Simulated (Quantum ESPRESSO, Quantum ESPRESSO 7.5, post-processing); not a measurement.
**C(110), F on both faces: a series in the number of layers**

Aim: how the results for C(110), F on both faces change with the number of layers.

Method: plane-wave DFT, PBE, GBRV ultrasoft pseudopotentials, in Quantum ESPRESSO 7.5.

This is a report of a sequence of runs, with most program output left out.

## (1) The starting structure

It takes space group Fd-3m (No. 227, cubic). The conventional cell has a = 3.570 Å, b = 3.570 Å, c = 3.570 Å, α = 90.00°, β = 90.00°, γ = 90.00°. Nearest to C lie 4 C at 1.55 Å.

Set-up: All atoms relax in a periodic cell with 16 Å of vacuum in the starting cell; runs with a sawtooth field of 0 and 0.1 V/Å and a dipole correction follow on the relaxed atoms, and bands along a path. Fermi-Dirac smearing of 0.002 Ry. The slabs take the lattice constants of the bulk relaxed by the same program.

Members 5, 6, 7 and 8 took the same steps and show in the table alone.

## (2) Variable-cell relaxation of the reference

The bulk crystal is relaxed in cell and atoms; the members are built on its lattice constants.

Contents of ref.vc.in:

```
&control
  prefix = 'ref.vc'
  outdir = './out'
  pseudo_dir = './pseudo'
  nstep = 40
  forc_conv_thr = 0.0003
  calculation = 'vc-relax'
/
&system
  ibrav = 0
  nat = 4
  ntyp = 1
  ecutwfc = 50
  ecutrho = 250
  occupations = 'smearing'
  smearing = 'fd'
  degauss = 0.002
/
&electrons
  conv_thr = 1e-09
  mixing_beta = 0.4
  electron_maxstep = 120
/
&ions
/
&cell
  press_conv_thr = 0.3
/
ATOMIC_SPECIES
  C   12.0110  c_pbe_v1.2.uspp.F.UPF
CELL_PARAMETERS angstrom
  3.57000000000000 0.00000000000000 0.00000000000000
  0.00000000000000 2.52437120883597 0.00000000000000
  0.00000000000000 0.00000000000000 2.52437120883597
ATOMIC_POSITIONS crystal
  C   0.000000000000 0.000000000000 0.000000000000
  C   0.250000000000 0.500000000000 0.000000000000
  C   0.500000000000 0.500000000000 0.500000000000
  C   0.750000000000 0.000000000000 0.500000000000
K_POINTS automatic
  6 9 9 0 0 0
```

The run is started by

```
> OMP_NUM_THREADS=1 mpirun -n 4 pw.x -nk 4 -in ref.vc.in > ref.vc.out
```

The job ended after 6 s (4 MPI ranks of Arm Neoverse V2, shared host; peak memory 0.19 GiB; 24 s of CPU time).

Little changed from the start: no atom moved by 0.005 Å and no cell edge by 0.1 %.

 The last row is no step: it is a fresh SCF in the final cell with a new plane-wave basis, -0 meV from the row before.

Numbers from this step:

* free energy: -624.8222 eV
* Fermi energy: 14.81 eV

## (3) Ground state of the reference

A bulk run at that cell gives the reference energy and levels.

Contents of ref.bulk.in:

```
&control
  prefix = 'ref.bulk'
  outdir = './out'
  pseudo_dir = './pseudo'
  calculation = 'scf'
  tprnfor = .true.
/
&system
  ibrav = 0
  nat = 4
  ntyp = 1
  ecutwfc = 40
  ecutrho = 200
  occupations = 'smearing'
  smearing = 'fd'
  degauss = 0.002
  nbnd = 12
/
&electrons
  conv_thr = 1e-09
  mixing_beta = 0.4
  electron_maxstep = 120
/
ATOMIC_SPECIES
  C   12.0110  c_pbe_v1.2.uspp.F.UPF
CELL_PARAMETERS angstrom
  3.57151697800000 0.00000000000000 0.00000000000000
  0.00000000000000 2.52546584100000 0.00000000000000
  0.00000000000000 0.00000000000000 2.52546584100000
ATOMIC_POSITIONS crystal
  C   0.000000000000 0.000000000000 0.000000000000
  C   0.250000009500 0.500000000000 0.000000000000
  C   0.500000000000 0.500000000000 0.500000000000
  C   0.749999990500 0.000000000000 0.500000000000
K_POINTS automatic
  6 9 9 0 0 0
```

The run is started by

```
> OMP_NUM_THREADS=1 mpirun -n 4 pw.x -nk 4 -in ref.bulk.in > ref.bulk.out
```

Run time: 1.8 s. Hardware: 4 MPI ranks; peak memory 0.09 GiB.

Numbers from this step:

- free energy: -624.8067 eV
- valence top, on the run's zero: 13.27 eV
- conduction bottom, on the run's zero: 17.43 eV
- gap by band count: 4.161 eV

## (4) Relaxation with pw.x, 3 layers

What the set-up leaves free in this member is relaxed.

System of this step: C(110), F on both faces, 3 layers. The cell holds 10 atoms: 4 F and 6 C. Its edges and angles: a = 3.572 Å, b = 2.525 Å, c = 20.705 Å, α = 90.0°, β = 90.0°, γ = 90.0°. It derives from C. Vacuum lies along c.

Contents of m0.relax.in:

```
&control
  prefix = 'm0.relax'
  outdir = './out'
  pseudo_dir = './pseudo'
  nstep = 80
  forc_conv_thr = 0.0006
  calculation = 'relax'
/
&system
  ibrav = 0
  nat = 10
  ntyp = 2
  ecutwfc = 40
  ecutrho = 200
  occupations = 'smearing'
  smearing = 'fd'
  degauss = 0.002
/
&electrons
  conv_thr = 1e-08
  mixing_beta = 0.4
  electron_maxstep = 120
  mixing_mode = 'plain'
/
&ions
/
ATOMIC_SPECIES
  F   18.9984  f_pbe_v1.4.uspp.F.UPF
  C   12.0110  c_pbe_v1.2.uspp.F.UPF
CELL_PARAMETERS angstrom
  3.57151697800000 0.00000000000000 0.00000000000000
  0.00000000000000 2.52546584100000 0.00000000000000
  0.00000000000000 0.00000000000000 20.70522654035276
ATOMIC_POSITIONS crystal
  F   0.784908723200 0.000000000000 0.386543416455
  F   0.465091276800 0.500000000000 0.386543416455
  C   0.000000000000 0.000000000000 0.439013808033
  C   0.250000000000 0.500000000000 0.439013808033
  C   0.500000000000 0.500000000000 0.500000000000
  C   0.750000000000 0.000000000000 0.500000000000
  C   0.000000000000 0.000000000000 0.560986191967
  C   0.250000000000 0.500000000000 0.560986191967
  F   0.784908723200 0.000000000000 0.613456583545
  F   0.465091276800 0.500000000000 0.613456583545
K_POINTS automatic
  6 8 1 0 0 0
```

The run is started by

```
> OMP_NUM_THREADS=1 mpirun -n 4 pw.x -nk 2 -in m0.relax.in > m0.relax.out
```

Elapsed: 92 s, on 4 MPI ranks; peak memory 0.34 GiB.

Step by step:

| step | energy less that of the first step (eV) | largest force (eV/Å) |
| --- | --- | --- |
| 1 | 0.0000 | 11.6846 |
| 2 | -5.5134 | 4.2343 |
| 3 | -5.6954 | 4.0678 |
| 4 | -6.3496 | 0.9775 |
| 5 | -6.3864 | 0.3423 |
| 6 | -6.3937 | 0.1588 |
| 7 | -6.3969 | 0.1056 |
| 8 | -6.3987 | 0.0583 |
| 9 | -6.3993 | 0.0305 |
| 10 | -6.3993 | 0.0049 |

The atoms that moved most (Å):

| atom | dx | dy | dz | length |
| --- | --- | --- | --- | --- |
| F10 | -0.289 | 0.000 | 0.114 | 0.310 |
| F9 | 0.289 | 0.000 | 0.114 | 0.310 |
| F1 | 0.289 | 0.000 | -0.114 | 0.310 |
| F2 | -0.289 | 0.000 | -0.114 | 0.310 |
| C7 | 0.027 | 0.000 | -0.058 | 0.064 |
| C8 | -0.027 | 0.000 | -0.058 | 0.064 |
| C4 | -0.027 | 0.000 | 0.058 | 0.064 |
| C3 | 0.027 | 0.000 | 0.058 | 0.064 |

The relaxation lowers the energy by 640 meV an atom.

This step gave:

| Item | Value |
| --- | --- |
| free energy | -3578.6638 eV |
| Fermi energy | -0.7493 eV |

## (5) Ground state, 3 layers

A run with the dipole correction and no field is the reference.

Contents of m0.f0.in:

```
&control
  prefix = 'm0.f0'
  outdir = './out'
  pseudo_dir = './pseudo'
  calculation = 'scf'
  tprnfor = .true.
  tefield = .true.
  dipfield = .true.
/
&system
  ibrav = 0
  nat = 10
  ntyp = 2
  ecutwfc = 40
  ecutrho = 200
  occupations = 'smearing'
  smearing = 'fd'
  degauss = 0.002
  edir = 3
  emaxpos = 0.97
  eopreg = 0.04
  eamp = 0.0
  nbnd = 30
/
&electrons
  conv_thr = 1e-09
  mixing_beta = 0.4
  electron_maxstep = 120
  mixing_mode = 'plain'
/
ATOMIC_SPECIES
  F   18.9984  f_pbe_v1.4.uspp.F.UPF
  C   12.0110  c_pbe_v1.2.uspp.F.UPF
CELL_PARAMETERS angstrom
  3.57151697800000 0.00000000000000 0.00000000000000
  0.00000000000000 2.52546584100000 0.00000000000000
  0.00000000000000 0.00000000000000 20.70522654035276
ATOMIC_POSITIONS crystal
  F   0.865710258600 0.000000000000 0.381014990600
  F   0.384289741400 0.500000000000 0.381014990600
  C   0.007599787000 0.000000000000 0.441815263400
  C   0.242400213000 0.500000000000 0.441815263400
  C   0.506684173700 0.500000000000 0.500000000000
  C   0.743315826300 0.000000000000 0.500000000000
  C   0.007599787000 0.000000000000 0.558184736600
  C   0.242400213000 0.500000000000 0.558184736600
  F   0.865710258600 0.000000000000 0.618985009400
  F   0.384289741400 0.500000000000 0.618985009400
K_POINTS automatic
  6 8 1 0 0 0
```

The run is started by

```
> OMP_NUM_THREADS=1 mpirun -n 4 pw.x -nk 2 -in m0.f0.in > m0.f0.out
```

It took 18 s on 4 MPI ranks; peak memory 0.34 GiB; 70 s of CPU time.

Numbers from this step:

```
Fermi energy                         : -1.526 eV
dipole along the normal              : 2.08e-5 e·Å
valence top, on the run's zero       : -2.357 eV
conduction bottom, on the run's zero : 2.054 eV
gap by band count                    : 4.411 eV
```

## (6) Potential by pp.x, 3 layers

plot_num = 11 writes the bare and Hartree potential, from which vacuum levels or, in a crystal, the mean potential are read.

Contents of m0.f0.pot.in:

```
&inputpp
  prefix = 'm0.f0'
  outdir = './out'
  filplot = 'm0.f0.pot.dat'
  plot_num = 11
/
```

The run is started by

```
> OMP_NUM_THREADS=1 mpirun -n 4 pp.x -in m0.f0.pot.in > m0.f0.pot.out
```

Wall time 0.73 s (4 MPI ranks); peak memory 0.09 GiB.

This step gave:

```
slope of the potential above                                          : 1.79e-5 eV/Å
upper vacuum line continued to the top atoms, over the valence top    : 8.136 eV
slope of the potential below                                          : -1.90e-5 eV/Å
lower vacuum line continued to the bottom atoms, over the valence top : 8.136 eV
vacuum level at the upper face over the valence top of the mesh       : 8.136 eV
vacuum level at the lower face over the valence top of the mesh       : 8.136 eV
```

The potential energy, planar mean oscillates, so the rows of the table below give means over windows of 1.27 Å about each position, cut where the curve ends. Its maxima inside the range that stand out by 2 % of the span (Å: eV): 8.5: -2.41, 9.8: -6.15, 10.9: -6.15, 12.2: -2.41. Its minima: 7.9: -9.74, 9.2: -15.8, 10.4: -16.5, 11.5: -15.8, 12.8: -9.74.

Electrostatic potential energy of an electron, with the sawtooth; zero at the highest filled level of the SCF mesh. The potential energy, planar mean by z; means over each step:

| z (Å) | potential energy, planar mean (eV) |
| --- | --- |
| 0.64 | 8.14 |
| 1.91 | 8.14 |
| 3.17 | 8.14 |
| 4.45 | 8.14 |
| 5.71 | 8.13 |
| 6.98 | 5.79 |
| 8.26 | -6.35 |
| 9.53 | -11.2 |
| 10.79 | -11.4 |
| 12.06 | -8.42 |
| 13.33 | 1.01 |
| 14.61 | 8.09 |
| 15.88 | 8.14 |
| 17.15 | 8.14 |
| 18.42 | 8.14 |
| 19.69 | 8.14 |

## (7) Self-consistent run, 3 layers: field 0.1 V/Å

The same atoms in a field; the change of the dipole measures the screening.

m0.f1.in is the input of step 5 with these lines changed:

```diff
@@ -1,3 +1,3 @@
 &control
-  prefix = 'm0.f0'
+  prefix = 'm0.f1'
   outdir = './out'
@@ -21,3 +21,3 @@
   eopreg = 0.04
-  eamp = 0.0
+  eamp = 0.00194469
   nbnd = 30
@@ -29,2 +29,3 @@
   mixing_mode = 'plain'
+  startingpot = 'file'
 /
```

The run is started by

```
> cp -r out/m0.f0.save out/m0.f1.save
> OMP_NUM_THREADS=1 mpirun -n 4 pw.x -nk 2 -in m0.f1.in > m0.f1.out
```

Run time: 16 s. Hardware: 4 MPI ranks; peak memory 0.34 GiB; 65 s of CPU time.

This step gave:

| Item | Value |
| --- | --- |
| free energy | -3578.6651 eV |
| Fermi energy | -1.515 eV |
| dipole along the normal | 0.02532 e·Å |
| valence top, on the run's zero | -2.341 eV |
| conduction bottom, on the run's zero | 2.069 eV |
| gap by band count | 4.410 eV |

## (8) Electrostatic potential, 3 layers

Contents of m0.f1.pot.in:

```
&inputpp
  prefix = 'm0.f1'
  outdir = './out'
  filplot = 'm0.f1.pot.dat'
  plot_num = 11
/
```

The run is started by

```
> OMP_NUM_THREADS=1 mpirun -n 4 pp.x -in m0.f1.pot.in > m0.f1.pot.out
```

Run time: 0.73 s. Hardware: 4 MPI ranks; peak memory 0.1 GiB.

Numbers from this step:

| Item | Value |
| --- | --- |
| slope of the potential above | 0.1000 eV/Å |
| upper vacuum line continued to the top atoms, over the valence top | 8.128 eV |
| slope of the potential below | 0.09998 eV/Å |
| lower vacuum line continued to the bottom atoms, over the valence top | 8.143 eV |

The potential energy, planar mean oscillates, so the rows of the table below give means over windows of 1.27 Å about each position, cut where the curve ends. Its maxima inside the range that stand out by 2 % of the span (Å: eV): 6.2: 7.95, 8.5: -2.44, 9.8: -6.16, 10.9: -6.14, 12.2: -2.38, 20.0: 8.85. Its minima: 7.9: -9.79, 9.2: -15.9, 10.4: -16.5, 11.5: -15.8, 12.8: -9.70.

Electrostatic potential energy of an electron, with the sawtooth; zero at the highest filled level of the SCF mesh. The potential energy, planar mean by z; means over each step:

| z (Å) | potential energy, planar mean (eV) |
| --- | --- |
| 0.64 | 7.45 |
| 1.91 | 7.54 |
| 3.17 | 7.67 |
| 4.45 | 7.80 |
| 5.71 | 7.92 |
| 6.98 | 5.70 |
| 8.26 | -6.39 |
| 9.53 | -11.2 |
| 10.79 | -11.4 |
| 12.06 | -8.39 |
| 13.33 | 1.07 |
| 14.61 | 8.26 |
| 15.88 | 8.43 |
| 17.15 | 8.56 |
| 18.42 | 8.69 |
| 19.69 | 8.77 |

The slope in the vacuum is 0.100 eV/Å for an applied 0.10 V/Å, as it should be.

## (9) Response between 0 and 0.1 V/A, ions held, 3 layers

The polarisability follows from the two dipoles.

Read from the output:

| Property | Result |
| --- | --- |
| change of slope in the vacuum | 0.10000 eV/Å |
| polarisability a cell | 3.642 Å³ |
| sheet polarisability 4πα/A | 5.075 Å |

Change of the potential energy, second field less first against z:

z (Å), change of the potential energy, second field less first (eV) and a bar from the least value:
```
        0     -0.390 ######
        1     -0.681 
        2     -0.581 ##
        3     -0.481 ####
        4     -0.381 ######
        5     -0.281 #########
        6     -0.181 ###########
        7     -0.088 #############
        8     -0.043 ##############
        9     -0.023 ##############
       10     -0.007 ###############
       11      0.011 ###############
       12      0.030 ###############
       13      0.051 ################
       14      0.114 #################
       15      0.212 ###################
       16      0.311 #####################
       17      0.411 ########################
       18      0.511 ##########################
       19      0.611 ############################
       20      0.711 ##############################
```

## (10) Band structure, 3 layers

Bands along a path place the edges.

m0.bands.in is the input of step 7 with these lines changed:

```diff
@@ -1,7 +1,6 @@
 &control
-  prefix = 'm0.f1'
+  prefix = 'm0.bands'
   outdir = './out'
   pseudo_dir = './pseudo'
-  calculation = 'scf'
-  tprnfor = .true.
+  calculation = 'bands'
   tefield = .true.
@@ -21,11 +20,10 @@
   eopreg = 0.04
-  eamp = 0.00194469
-  nbnd = 30
+  eamp = 0.0
+  nbnd = 32
 /
 &electrons
-  conv_thr = 1e-09
+  conv_thr = 1e-07
   mixing_beta = 0.4
   electron_maxstep = 120
-  mixing_mode = 'plain'
-  startingpot = 'file'
+  mixing_mode = 'local-TF'
 /
@@ -49,3 +47,8 @@
   F   0.384289741400 0.500000000000 0.618985009400
-K_POINTS automatic
-  6 8 1 0 0 0
+K_POINTS crystal_b
+5
+  0.0000000000 0.0000000000 0.0000000000 10
+  0.5000000000 0.0000000000 0.0000000000 10
+  0.5000000000 0.5000000000 0.0000000000 10
+  0.0000000000 0.5000000000 0.0000000000 10
+  0.0000000000 0.0000000000 0.0000000000 1
```

The run is started by

```
> cp -r out/m0.f0.save out/m0.bands.save
> cp out/m0.f0.xml out/m0.bands.xml
> OMP_NUM_THREADS=1 mpirun -n 4 pw.x -nk 4 -in m0.bands.in > m0.bands.out
```

Run time: 19 s. Hardware: 4 MPI ranks; peak memory 0.32 GiB.

This step gave:

- dipole along the normal: 2.08e-5 e·Å
- valence top, on the run's zero: -2.357 eV
- conduction bottom, on the run's zero: 2.054 eV
- gap by band count: 4.411 eV

Band numbers count within the set of bands kept for display. The electronic bands at the labelled points (eV, zero at the highest filled level of the SCF mesh; v1 is the highest filled band, c1 the lowest empty one):

| point | v4 | v3 | v2 | v1 | c1 | c2 | c3 | c4 |
| --- | --- | --- | --- | --- | --- | --- | --- | --- |
| Γ | -1.10 | -0.84 | -0.76 | 0.00 | 4.75 | 5.27 | 6.02 | 6.64 |
| halfway | -1.01 | -0.79 | -0.46 | -0.36 | 4.47 | 5.71 | 6.84 | 6.97 |
| X | -1.77 | -0.73 | -0.30 | -0.22 | 4.41 | 5.69 | 7.05 | 8.00 |
| halfway | -1.57 | -1.40 | -1.38 | -1.28 | 6.92 | 6.92 | 8.68 | 9.40 |
| S | -1.55 | -1.55 | -1.47 | -1.47 | 7.94 | 7.94 | 9.08 | 9.08 |
| halfway | -1.83 | -1.83 | -1.83 | -1.83 | 7.07 | 7.07 | 8.31 | 8.31 |
| Y | -2.65 | -2.65 | -1.78 | -1.78 | 6.48 | 6.48 | 7.22 | 7.22 |
| halfway | -2.35 | -1.53 | -1.23 | -0.99 | 5.00 | 6.63 | 7.79 | 8.70 |
| Γ | -1.10 | -0.84 | -0.76 | 0.00 | 4.75 | 5.27 | 6.02 | 6.64 |

Along this path the valence top lies at Γ and the conduction bottom at X.

## (11) Relaxation with pw.x, 4 layers

System of this step: C(110), F on both faces, 4 layers. The cell holds 12 atoms: 4 F and 8 C. Cell: a = 3.572 Å, b = 2.525 Å, c = 21.968 Å, α = 90.0°, β = 90.0°, γ = 90.0°. It derives from C. Vacuum lies along c.

Contents of m1.relax.in:

```
&control
  prefix = 'm1.relax'
  outdir = './out'
  pseudo_dir = './pseudo'
  nstep = 80
  forc_conv_thr = 0.0006
  calculation = 'relax'
/
&system
  ibrav = 0
  nat = 12
  ntyp = 2
  ecutwfc = 40
  ecutrho = 200
  occupations = 'smearing'
  smearing = 'fd'
  degauss = 0.002
/
&electrons
  conv_thr = 1e-08
  mixing_beta = 0.4
  electron_maxstep = 120
  mixing_mode = 'plain'
/
&ions
/
ATOMIC_SPECIES
  F   18.9984  f_pbe_v1.4.uspp.F.UPF
  C   12.0110  c_pbe_v1.2.uspp.F.UPF
CELL_PARAMETERS angstrom
  3.57151697800000 0.00000000000000 0.00000000000000
  0.00000000000000 2.52546584100000 0.00000000000000
  0.00000000000000 0.00000000000000 21.96795946085276
ATOMIC_POSITIONS crystal
  F   0.784908723200 0.000000000000 0.364324643791
  F   0.465091276800 0.500000000000 0.364324643791
  C   0.000000000000 0.000000000000 0.413779002364
  C   0.250000000000 0.500000000000 0.413779002364
  C   0.500000000000 0.500000000000 0.471259667455
  C   0.750000000000 0.000000000000 0.471259667455
  C   0.000000000000 0.000000000000 0.528740332545
  C   0.250000000000 0.500000000000 0.528740332545
  C   0.500000000000 0.500000000000 0.586220997636
  C   0.750000000000 0.000000000000 0.586220997636
  F   0.284908723200 0.500000000000 0.635675356209
  F   0.965091276800 0.000000000000 0.635675356209
K_POINTS automatic
  6 8 1 0 0 0
```

The run is started by

```
> OMP_NUM_THREADS=1 mpirun -n 4 pw.x -nk 2 -in m1.relax.in > m1.relax.out
```

It took 2.1 min on 4 MPI ranks; peak memory 0.37 GiB.

Relaxation path:

| step | energy less that of the first step (eV) | largest force (eV/Å) |
| --- | --- | --- |
| 1 | 0.0000 | 11.6654 |
| 2 | -5.5077 | 4.2548 |
| 3 | -5.7475 | 3.6729 |
| 4 | -6.3469 | 0.9398 |
| 5 | -6.3809 | 0.2854 |
| 6 | -6.3859 | 0.1200 |
| 7 | -6.3883 | 0.0992 |
| 8 | -6.3904 | 0.0689 |
| 9 | -6.3914 | 0.0469 |
| 10 | -6.3916 | 0.0124 |

The atoms that moved most (Å):

| atom | dx | dy | dz | length |
| --- | --- | --- | --- | --- |
| F11 | 0.289 | 0.000 | 0.113 | 0.310 |
| F12 | -0.289 | 0.000 | 0.113 | 0.310 |
| F2 | -0.289 | 0.000 | -0.113 | 0.310 |
| F1 | 0.289 | 0.000 | -0.113 | 0.310 |
| C9 | 0.028 | 0.000 | -0.060 | 0.066 |
| C10 | -0.028 | 0.000 | -0.060 | 0.066 |
| C4 | -0.028 | 0.000 | 0.060 | 0.066 |
| C3 | 0.028 | 0.000 | 0.060 | 0.066 |

The relaxation lowers the energy by 533 meV an atom.

Numbers from this step:

```
free energy  : -3891.0729 eV
Fermi energy : -0.643 eV
```

## (12) Self-consistent run, 4 layers

Contents of m1.f0.in:

```
&control
  prefix = 'm1.f0'
  outdir = './out'
  pseudo_dir = './pseudo'
  calculation = 'scf'
  tprnfor = .true.
  tefield = .true.
  dipfield = .true.
/
&system
  ibrav = 0
  nat = 12
  ntyp = 2
  ecutwfc = 40
  ecutrho = 200
  occupations = 'smearing'
  smearing = 'fd'
  degauss = 0.002
  edir = 3
  emaxpos = 0.97
  eopreg = 0.04
  eamp = 0.0
  nbnd = 34
/
&electrons
  conv_thr = 1e-09
  mixing_beta = 0.4
  electron_maxstep = 120
  mixing_mode = 'plain'
/
ATOMIC_SPECIES
  F   18.9984  f_pbe_v1.4.uspp.F.UPF
  C   12.0110  c_pbe_v1.2.uspp.F.UPF
CELL_PARAMETERS angstrom
  3.57151697800000 0.00000000000000 0.00000000000000
  0.00000000000000 2.52546584100000 0.00000000000000
  0.00000000000000 0.00000000000000 21.96795946085276
ATOMIC_POSITIONS crystal
  F   0.865762797800 0.000000000000 0.359196509900
  F   0.384237202200 0.500000000000 0.359196509900
  C   0.007780329400 0.000000000000 0.416520736300
  C   0.242219670600 0.500000000000 0.416520736300
  C   0.503818522500 0.500000000000 0.471317873800
  C   0.746181477500 0.000000000000 0.471317873800
  C   0.003818522500 0.000000000000 0.528682126200
  C   0.246181477500 0.500000000000 0.528682126200
  C   0.507780329400 0.500000000000 0.583479263700
  C   0.742219670600 0.000000000000 0.583479263700
  F   0.365762797800 0.500000000000 0.640803490100
  F   0.884237202200 0.000000000000 0.640803490100
K_POINTS automatic
  6 8 1 0 0 0
```

The run is started by

```
> OMP_NUM_THREADS=1 mpirun -n 4 pw.x -nk 2 -in m1.f0.in > m1.f0.out
```

The job ended after 26 s (4 MPI ranks; peak memory 0.37 GiB).

This step gave:

| Item | Value |
| --- | --- |
| Fermi energy | -0.9183 eV |
| dipole along the normal | 0 e·Å |
| valence top, on the run's zero | -1.480 eV |
| conduction bottom, on the run's zero | 2.731 eV |
| gap by band count | 4.211 eV |

## (13) Self-consistent run, 4 layers: field 0.1 V/Å

m1.f1.in is the input of step 12 with these lines changed:

```diff
@@ -1,3 +1,3 @@
 &control
-  prefix = 'm1.f0'
+  prefix = 'm1.f1'
   outdir = './out'
@@ -21,3 +21,3 @@
   eopreg = 0.04
-  eamp = 0.0
+  eamp = 0.00194469
   nbnd = 34
@@ -29,2 +29,3 @@
   mixing_mode = 'plain'
+  startingpot = 'file'
 /
```

The run is started by

```
> cp -r out/m1.f0.save out/m1.f1.save
> OMP_NUM_THREADS=1 mpirun -n 4 pw.x -nk 2 -in m1.f1.in > m1.f1.out
```

Elapsed: 22 s, on 4 MPI ranks; peak memory 0.37 GiB.

Numbers from this step:

- free energy: -3891.0744 eV
- Fermi energy: -0.9133 eV
- dipole along the normal: 0.03054 e·Å
- valence top, on the run's zero: -1.462 eV
- conduction bottom, on the run's zero: 2.746 eV
- gap by band count: 4.208 eV

[end of part 1 of 2]

[Logs are printed without paths, hosts, clocks, repeated set-up lines and the standing remarks that a program may print on its own settings, such as how far it seeks lower states.]

[Hosts, paths, dates, database ids (printed as entryN), source tags and the programs' standing remarks are cut or masked in the printed files.]

[Maps of the electrostatic potential energy from the unnamed code leave out the sawtooth potential of an applied field or a dipole correction, so their vacuum need not be flat; planar profiles and work functions include it.]
